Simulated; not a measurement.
The calculation used DFT PBE, scalar-relativistic, plane waves, PAW. Settings: cutoff 420 eV, Γ-centred meshes spaced at most about 0.3 Å⁻¹, and about 0.25 Å⁻¹ or finer for metals (2π included), Gaussian smearing. No spin polarisation.

All energies are static (0 K, no zero-point motion).

Task: Order these relaxed structures of Ga2SeS3 by energy, lowest first, with the energy over the lowest of them.
A.

```
Ga Se S
1.0
     3.71637    0.00000    0.00000
    -0.00017    6.25947    0.00000
    -0.25389   -0.10832   14.36579
Ga Se S
4 2 6
Direct
  0.97901 0.33344 0.11337
  0.47916 0.83429 0.11352
  0.99072 0.33636 0.28558
  0.49081 0.83723 0.28558
  0.02520 0.91201 0.63076
  0.52516 0.55962 0.63667
  0.03443 0.91719 0.77277
  0.53576 0.58504 0.77831
  0.47394 0.16840 0.03938
  0.97408 0.66852 0.03977
  0.49583 0.17399 0.36028
  0.99588 0.67391 0.36001
```

B.

```
Ga Se S
1.0
     4.72601    0.00000    0.00000
     0.00000    4.72601    0.00000
     0.00000    0.00000    7.61028
Ga Se S
2 1 3
Direct
  0.50000 0.50000 0.69043
  0.50000 0.50000 0.30957
  0.50000 0.50000 0.00000
  0.50000 0.00000 0.50000
  0.00000 0.50000 0.50000
  0.00000 0.00000 0.50000
```

C.

```
Ga Se S
1.0
     6.53555    0.00000    0.00000
    -3.26778    5.65995    0.00000
     0.00000    0.00000    3.27619
Ga Se S
2 1 3
Direct
  0.33333 0.66667 0.00000
  0.66667 0.33333 0.00000
  0.00000 0.00000 0.00000
  0.50000 0.00000 0.50000
  0.50000 0.50000 0.50000
  0.00000 0.50000 0.50000
```

D.

```
Ga Se S
1.0
     3.52990    0.00000    0.00000
    -1.76495    3.05698    0.00000
     0.00000    0.00000   14.37853
Ga Se S
2 1 3
Cartesian
  1.7649 1.0190 5.8063
  0.0000 2.0380 2.0196
  0.0000 2.0380 10.8463
  0.0000 0.0000 6.8988
  1.7649 1.0190 3.5805
  0.0000 0.0000 0.8278
```

Result: A (0 meV/atom), D (181 meV/atom), B (481 meV/atom), C (577 meV/atom). Forms: A P1; D P3m1; B P4/mmm; C P6/mmm. B holds S–S nets (shortest 2.36 Å) (bonds between like non-metal atoms; other contacts aren't counted). Origin: A, invented, then shaken at random and relaxed again; B, C and D, invented.

Weakly bound directions are ill-defined at this level, which has no dispersion term (P1, P3m1), and this can change margins and order among such cells. Cells relaxed within their symmetry can be saddle points. Some candidate types were left out of the draw beforehand, so a known form may be missing.
